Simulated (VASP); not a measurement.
# MnAs (F-43m) in VASP: notebook, part 2 of 2

VASP 6.6.1. The steps go on from the part before.

### 5 Band structure, TB-mBJ, collinear spin, ferromagnetic start

The input, POSCAR:

```
MnAs                                    
1.0
   -0.0000000000      2.8311846671      2.8311846671
    2.8311846671     -0.0000000000      2.8311846671
    2.8311846671      2.8311846671      0.0000000000
  Mn              As            
     1     1
Direct
     1.0000000000000000    1.0000000000000000    1.0000000000000000
     0.2500000000000000    0.2500000000000000    0.2500000000000000
```

The input, INCAR.step1:

```
SYSTEM = MnAs
ALGO = Normal
AMIX = 0.2
AMIX_MAG = 0.8
BMIX = 1E-4
BMIX_MAG = 1E-4
EDIFF = 1E-5
ENCUT = 520
GGA = PE
ISIF = 2
ISMEAR = 0
ISPIN = 2
LASPH = .True.
LCHARG = .False.
LMAXMIX = 4
LORBIT = 11
LREAL = .False.
LWAVE = .True.
MAGMOM = 4 0
NBANDS = 20
NELM = 150
PREC = Accurate
SIGMA = 0.03
```

The input, INCAR.step2:

```
SYSTEM = MnAs
ALGO = Normal
AMIX = 0.2
AMIX_MAG = 0.8
BMIX = 1E-4
BMIX_MAG = 1E-4
EDIFF = 1E-6
ENCUT = 520
ISIF = 2
ISMEAR = 0
ISPIN = 2
ISTART = 1
LASPH = .True.
LCHARG = .False.
LMAXMIX = 4
LORBIT = 11
LREAL = .False.
LWAVE = .False.
MAGMOM = 4 0
METAGGA = MBJ
NBANDS = 20
NELM = 150
PREC = Accurate
SIGMA = 0.03
```

The input, KPOINTS:

```
k-points
0
Gamma
  12 12 12
  0 0 0
```

KPOINTS_OPT is that of step 4.

The run is started by

```sh
$ cat potpaw_PBE.64/Mn_pv/POTCAR potpaw_PBE.64/As/POTCAR > POTCAR
$ cp INCAR.step1 INCAR
$ mpirun -np 1 vasp_std > vasp.out
$ cp INCAR.step2 INCAR
$ mpirun -np 1 vasp_std > vasp.out
```

Run time: 5.8 min. Hardware: 1 thread of Intel Xeon 6975P-C (Granite Rapids), shared host; peak memory 0.33 GiB.

It converged, with:

* Band gap along the path: none (metal or under the smearing width)
* Net moment: 4.00 μB per cell
* Site moments: Mn +3.99; As -0.21 μB
* Valence electrons inside the program's atomic spheres: Mn 11.52; As 2.96

Caveat: the PAW data sets were made with another functional, which shifts forces and pressure a little; a cell with one magnetic atom can't hold antiferromagnetic order, which such compounds often take.

### 6 Band structure, LDA, collinear spin, ferromagnetic start

The input, INCAR:

```
SYSTEM = MnAs
ALGO = Normal
AMIX = 0.2
AMIX_MAG = 0.8
BMIX = 1E-4
BMIX_MAG = 1E-4
EDIFF = 1E-6
ENCUT = 520
ISIF = 2
ISMEAR = 0
ISPIN = 2
LASPH = .True.
LCHARG = .False.
LMAXMIX = 4
LORBIT = 11
LREAL = .False.
LWAVE = .False.
MAGMOM = 4 0
NBANDS = 20
NELM = 150
PREC = Accurate
SIGMA = 0.03
```

KPOINTS is that of step 5.

POSCAR is that of step 5.

KPOINTS_OPT is that of step 5.

Potentials or basis: VASP PAW LDA potentials, release 64 (Mn_pv, As).

The run is started by

```sh
$ cat potpaw_LDA.64/Mn_pv/POTCAR potpaw_LDA.64/As/POTCAR > POTCAR
$ mpirun -np 1 vasp_std > vasp.out
```

OUTCAR:

```text
SYSTEM = MnAs
   AMIX = 0.2
   AMIX_MAG = 0.8
   EDIFF = 1E-6
   ENCUT = 520
   ISIF = 2
   ISMEAR = 0
   ISPIN = 2
   LASPH = .True.
   LORBIT = 11
   LREAL = .False.
   NELM = 150
   PREC = Accurate

 ion  position               nearest neighbor table
   1  0.000  0.000  0.000-   2 2.45   2 2.45   2 2.45   2 2.45
   2  0.250  0.250  0.250-   1 2.45   1 2.45   1 2.45   1 2.45

  LATTYP: Found a face centered cubic cell.
 ALAT       =     5.6623693342

  Lattice vectors:

 A1 = (   0.0000000000,   2.8311846671,   2.8311846671)
 A2 = (   2.8311846671,   0.0000000000,   2.8311846671)
 A3 = (   2.8311846671,   2.8311846671,   0.0000000000)

Analysis of symmetry for initial positions (statically):
=====================================================================
 Subroutine PRICEL returns:
 Original cell was already a primitive cell.

 Routine SETGRP: Setting up the symmetry group for a
 face centered cubic supercell.

 Subroutine GETGRP returns: Found 24 space group operations
 (whereof 24 operations were pure point group operations)
 out of a pool of 48 trial point group operations.

The static configuration has the point symmetry T_d .

Analysis of symmetry for dynamics (positions and initial velocities):
=====================================================================
 Subroutine PRICEL returns:
 Original cell was already a primitive cell.

 Routine SETGRP: Setting up the symmetry group for a
 face centered cubic supercell.

 Subroutine GETGRP returns: Found 24 space group operations
 (whereof 24 operations were pure point group operations)
 out of a pool of 48 trial point group operations.

The dynamic configuration has the point symmetry T_d .

Analysis of structural, dynamic, and magnetic symmetry:
=====================================================================
 Subroutine PRICEL returns:
 Original cell was already a primitive cell.

 Routine SETGRP: Setting up the symmetry group for a
 face centered cubic supercell.

 Subroutine GETGRP returns: Found 24 space group operations
 (whereof 24 operations were pure point group operations)
 out of a pool of 48 trial point group operations.

The overall configuration has the point symmetry T_d .

 Subroutine INISYM returns: Found 24 space group operations
 (whereof 24 operations are pure point group operations),
 and found     1 'primitive' translations

----------------------------------------------------------------------------------------

                                     Primitive cell

  volume of cell :      45.3873

  direct lattice vectors                    reciprocal lattice vectors
     0.000000000  2.831184667  2.831184667    -0.176604517  0.176604517  0.176604517
     2.831184667  0.000000000  2.831184667     0.176604517 -0.176604517  0.176604517
     2.831184667  2.831184667  0.000000000     0.176604517  0.176604517 -0.176604517

  length of vectors
     4.003899754  4.003899754  4.003899754     0.305887996  0.305887996  0.305887996

  position of ions in fractional coordinates (direct lattice)
     0.000000000  0.000000000  0.000000000
     0.250000000  0.250000000  0.250000000

  ion indices of the primitive-cell ions
   primitive index   ion index
                 1           1
                 2           2

----------------------------------------------------------------------------------------

[... 69 lines left out ...]
   EDIFF  = 0.1E-05   stopping-criterion for ELM
   LREAL  =      F    real-space projection
   EDIFFG = 0.1E-04   stopping-criterion for IOM
   NSW    =      0    number of steps for IOM
   IBRION =     -1    ionic relax: 0-MD 1-quasi-New 2-CG
   NFREE  =      0    steps in history (QN), initial steepest desc. (CG)
   ISIF   =      2    stress and relaxation
   ISYM   =      2    0-nonsym 1-usesym 2-fastsym
   POTIM  = 0.5000    time-step for ionic-motion
   TEBEG  =    0.0;   TEEND  =   0.0 temperature during run
   PSTRESS=    0.0 pullay stress
   NELECT =      18.0000    total number of electrons
   NUPDOWN=      -1.0000    fix difference up-down
   EMIN   =  10.00;   EMAX   =-10.00  energy-range for DOS
   EFERMI =   0.00;   METHOD = LEGACY
   ISMEAR =     0;   SIGMA  =   0.03  broadening in eV -4-tet -1-fermi 0-gaus
   EFERMI_NEDOS =   21; number of points for ismear=-14 and -15
   IALGO  =     38    algorithm
   IMIX   =      4    mixing-type and parameters
     AMIX     =   0.20;   BMIX     =  0.00
     AMIX_MAG =   0.80;   BMIX_MAG =  0.00
  volume/ion in A,a.u.               =      22.69       153.14
  Fermi-wavevector in a.u.,A,eV,Ry     =   1.202784  2.272931 19.683388  1.446688
  Thomas-Fermi vector in A             =   2.338555
   LORBIT       =     11    0 simple, 1 ext, 2 COOP (PROOUT), +10 PAW based schemes
   GGA     = CA    functional components
   LHFCALC =     F    Hartree Fock is set to
   AEXX    =    0.0000 exact exchange contribution
   IVDW    =     0    specifies the selected vdW correction
   LEPSILON=     F    determine dielectric tensor
   LRPA    =     F    only Hartree local field effects (RPA)
 spin polarized calculation
 Gauss-broadening in eV      SIGMA  =   0.03
  energy-cutoff  :      520.00
  volume of cell :       45.39
 maximum number of plane-waves:      1245
 NGX is ok and might be reduce to    30
   NGX = 15   NGY = 15   NGZ = 15

 number of electron      17.9999996 magnetization       3.4062795

 Free energy of the ion-electron system (eV)
  ---------------------------------------------------
  ext. energy  EPLUGINS =         0.00000000
  ---------------------------------------------------
  free energy    TOTEN  =       -14.35673119 eV

  energy without entropy =      -14.35549212  energy(sigma->0) =      -14.35611166

 E-fermi :   3.5998     XC(G=0):  -9.8715

 val. band max:        3.5996286529   @ k =   0.5000   0.3333   0.0833
 cond. band min:       3.6028080000   @ k =  -0.3333   0.3333   0.1667
 fundamental gap:      0.0031793471
 Fermi energy:         3.5998148492

 spin component 1

 k-point     1 :       0.0000    0.0000    0.0000
  band No.  band energies     occupation
      1     -45.7937      1.00000
      2     -45.7937      1.00000
      3     -45.7937      1.00000
      4      -7.9942      1.00000
      5       0.1006      1.00000
      6       0.1006      1.00000
[... 541 lines left out ...]
     19      16.6383      0.00000
     20      19.7003      0.00000

 [... further k-points ...]

 spin component 2

 k-point     1 :       0.0000    0.0000    0.0000
  band No.  band energies     occupation
      1     -42.5425      1.00000
      2     -42.5425      1.00000
      3     -42.5425      1.00000
      4      -7.9242      1.00000
      5       1.5924      1.00000
      6       1.5924      1.00000
[... 541 lines left out ...]
     19      17.1175      0.00000
     20      20.0827      0.00000

 [... further k-points ...]

------------------------ aborting loop because EDIFF is reached ----------------------------------------

  FORCE on cell =-STRESS in cart. coord.  units (eV):
  Direction    XX          YY          ZZ          XY          YZ          ZX
  --------------------------------------------------------------------------------------
  -------------------------------------------------------------------------------------
  Total       -2.1804585     -2.1804585     -2.1804585      0.0000000      0.0000000      0.0000000
  in kB      -76.9704118    -76.9704118    -76.9704118      0.0000000      0.0000000      0.0000000
  external PRESSURE =     -76.9704118 kB  Pullay stress =       0.0000000 kB

 VOLUME and BASIS-vectors are now :
 -----------------------------------------------------------------------------
  energy-cutoff  :      520.00
  volume of cell :       45.39
      direct lattice vectors                 reciprocal lattice vectors
     0.000000000  2.831184667  2.831184667    -0.176604517  0.176604517  0.176604517
     2.831184667  0.000000000  2.831184667     0.176604517 -0.176604517  0.176604517
     2.831184667  2.831184667  0.000000000     0.176604517  0.176604517 -0.176604517

 POSITION                                       TOTAL-FORCE (eV/Angst)
 -----------------------------------------------------------------------------------
      0.00000      0.00000      0.00000        -0.000000     -0.000000     -0.000000
      1.41559      1.41559      1.41559         0.000000      0.000000      0.000000
 -----------------------------------------------------------------------------------
    total drift:                               -0.000000     -0.000000     -0.000000

  FREE ENERGIE OF THE ION-ELECTRON SYSTEM (eV)
  ---------------------------------------------------
  free  energy   TOTEN  =       -14.3567311939 eV

  energy  without entropy=      -14.3554921238  energy(sigma->0) =      -14.35611166

 total charge

# of ion       s       p       d       tot
------------------------------------------
    1        0.324   6.210   5.008  11.542
    2        1.235   1.544   0.036   2.815
--------------------------------------------------
tot          1.558   7.755   5.044  14.357

 magnetization (x)

# of ion       s       p       d       tot
------------------------------------------
    1        0.046   0.026   3.278   3.349
    2        0.000  -0.151   0.016  -0.135
--------------------------------------------------
tot          0.046  -0.125   3.294   3.215
```

It took 90 s on 1 thread of Intel Xeon 6975P-C (Granite Rapids), shared host; peak memory 0.29 GiB.

What came out:

| Quantity | Value |
| --- | --- |
| Free energy | -14.3567 eV |
| Pressure | -7.7 GPa |
| Band gap along the path | none (metal or under the smearing width) |
| Net moment | 3.41 μB per cell |
| Site moments | Mn +3.35; As -0.14 μB |
| Valence electrons inside the program's atomic spheres | Mn 11.54; As 2.81 |

Levels at the corners of the path, in eV from the Fermi level:
Spin up:
```
point  band 8  band 9  band 10  band 11  band 12  band 13  band 14  band 15  band 16  band 17
    Γ   -2.34   -2.34     2.72     2.72     2.72     3.11     6.63     6.63     6.63    11.46
    X   -2.26   -2.16    -1.72    -0.70    -0.70     3.74     5.00    12.31    12.88    12.88
    X   -2.26   -2.16    -1.72    -0.70    -0.70     3.74     5.00    12.31    12.88    12.88
    W   -2.27   -2.00    -1.88    -1.54    -0.53     6.30     7.84     8.01     8.15    13.48
    W   -2.27   -2.00    -1.88    -1.54    -0.53     6.30     7.84     8.01     8.15    13.48
    K   -2.47   -2.24    -1.73    -1.17    -0.05     4.56     7.12    10.15    10.18    10.93
    K   -2.47   -2.24    -1.73    -1.17    -0.05     4.56     7.12    10.15    10.18    10.93
    Γ   -2.34   -2.34     2.72     2.72     2.72     3.11     6.63     6.63     6.63    11.46
    Γ   -2.34   -2.34     2.72     2.72     2.72     3.11     6.63     6.63     6.63    11.46
    L   -2.22   -2.22    -1.90     1.28     1.28     4.31     7.19     7.19     8.69    12.19
    L   -2.22   -2.22    -1.90     1.28     1.28     4.31     7.19     7.19     8.69    12.19
    U   -2.47   -2.24    -1.73    -1.17    -0.05     4.56     7.12    10.15    10.18    10.93
    U   -2.47   -2.24    -1.73    -1.17    -0.05     4.56     7.12    10.15    10.18    10.93
    W   -2.27   -2.00    -1.88    -1.54    -0.53     6.30     7.84     8.01     8.15    13.48
    W   -2.27   -2.00    -1.88    -1.54    -0.53     6.30     7.84     8.01     8.15    13.48
    L   -2.22   -2.22    -1.90     1.28     1.28     4.31     7.19     7.19     8.69    12.19
    L   -2.22   -2.22    -1.90     1.28     1.28     4.31     7.19     7.19     8.69    12.19
    K   -2.47   -2.24    -1.73    -1.17    -0.05     4.56     7.12    10.15    10.18    10.93
    U   -2.47   -2.24    -1.73    -1.17    -0.05     4.56     7.12    10.15    10.18    10.93
    X   -2.26   -2.16    -1.72    -0.70    -0.70     3.74     5.00    12.31    12.88    12.88
```
Spin down:
```tsv
point	band 6	band 7	band 8	band 9	band 10	band 11
Γ	-2.01	-2.01	0.52	0.52	3.44	4.03
X	-1.69	-1.69	-0.24	0.70	0.83	1.05
X	-1.69	-1.69	-0.24	0.70	0.83	1.05
W	-3.12	-1.90	-0.25	0.35	0.81	1.08
W	-3.12	-1.90	-0.25	0.35	0.81	1.08
K	-2.73	-1.70	-0.17	0.57	0.69	1.30
K	-2.73	-1.70	-0.17	0.57	0.69	1.30
Γ	-2.01	-2.01	0.52	0.52	3.44	4.03
Γ	-2.01	-2.01	0.52	0.52	3.44	4.03
L	-1.82	-1.82	0.58	0.62	0.62	2.53
L	-1.82	-1.82	0.58	0.62	0.62	2.53
U	-2.73	-1.70	-0.17	0.57	0.69	1.30
U	-2.73	-1.70	-0.17	0.57	0.69	1.30
W	-3.12	-1.90	-0.25	0.35	0.81	1.08
W	-3.12	-1.90	-0.25	0.35	0.81	1.08
L	-1.82	-1.82	0.58	0.62	0.62	2.53
L	-1.82	-1.82	0.58	0.62	0.62	2.53
K	-2.73	-1.70	-0.17	0.57	0.69	1.30
U	-2.73	-1.70	-0.17	0.57	0.69	1.30
X	-1.69	-1.69	-0.24	0.70	0.83	1.05
```

Caveat: a cell with one magnetic atom can't hold antiferromagnetic order, which such compounds often take.

### 7 Summary

| level | potentials or basis | pressure (GPa) | moment (μB) |
| --- | --- | --- | --- |
| PBE | VASP PAW PBE potentials, release 64 (Mn_pv, As) | 0.1 | 3.71 |
| r2SCAN | VASP PAW PBE potentials, release 64 (Mn_pv, As) | 2.2 | 4.00 |
| TB-mBJ | VASP PAW PBE potentials, release 64 (Mn_pv, As) | - | 4.00 |
| LDA | VASP PAW LDA potentials, release 64 (Mn_pv, As) | -7.7 | 3.41 |

Alike in all rows: task band structure; spin collinear, ferromagnetic start; cell as given; k mesh 12 × 12 × 12; cutoff (eV) 520; smearing gaussian 0.03 eV.

Caveats: a cell with one magnetic atom can't hold antiferromagnetic order, which such compounds often take; the PAW data sets were made with another functional, which shifts forces and pressure a little (some runs).

Absolute energies hang on the potentials; compare differences alone.
